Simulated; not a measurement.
# TeO₂ and Rb2Te: one element swapped

```yaml
crystal:
  lattice:
    - [0.00000, 2.68443, 2.68443]
    - [2.68443, 0.00000, 2.68443]
    - [2.68443, 2.68443, 0.00000]
  atoms:
    - { symbol: O, position: [0.25000, 0.25000, 0.25000] }
    - { symbol: O, position: [0.75000, 0.75000, 0.75000] }
    - { symbol: Te, position: [0.00000, 0.00000, 0.00000] }
```

Method: PBE, PAW datasets, plane waves to 420 eV, 8×8×8 Γ-centred mesh, fermi-dirac occupations of width 0.100 eV. Spin: none. Single points at fixed atoms.

Now every O is replaced by Rb on the same fractional sites, and the cell goes from 12.90 to 44.72 Å³ an atom (a = 5.746 Å, b = 5.746 Å, c = 5.746 Å, α = 60.00°, β = 60.00°, γ = 60.00°; 6×6×6 Γ-centred mesh, fermi-dirac occupations of width 0.100 eV).

What changes?

The runs give:

| quantity | TeO₂ | Rb2Te |
| --- | --- | --- |
| gap on the mesh (eV) | 0.88 | 2.17 |
| pressure (GPa) | 1.6 | 2.9 |
| formation energy (eV/atom) | -0.650 | -0.947 |

Mean Bader charges in e: O -1.12 becomes Rb +0.71; Te +2.25 → -1.42. Rb is less electronegative than O (Pauling 0.82 against 3.44) and has 5 outer electrons fewer; its site ends 1.83 e more positive; the Te atoms balance it. The gap on the mesh goes from 0.88 to 2.17 eV. At these unrelaxed cells the formation energy of Rb2Te is the lower, by 0.30 eV an atom.

Origins: TeO2, a known structure type with other elements put in, at an estimated volume; Rb2Te, a known structure type with other elements put in, at an estimated volume. An invented cell need not be a known compound.

Caveats: atoms and cells are not relaxed; no spin-orbit coupling, which can shift gaps by tenths of an eV; pressure is positive in compression; a dash marks a value that doesn't apply or isn't given.

Time and hardware: of two timed runs behind this (inputs of 3 atoms), the shorter took 20 s of wall time and the longer 21 s, on one thread (processor not recorded). The program was a development build.
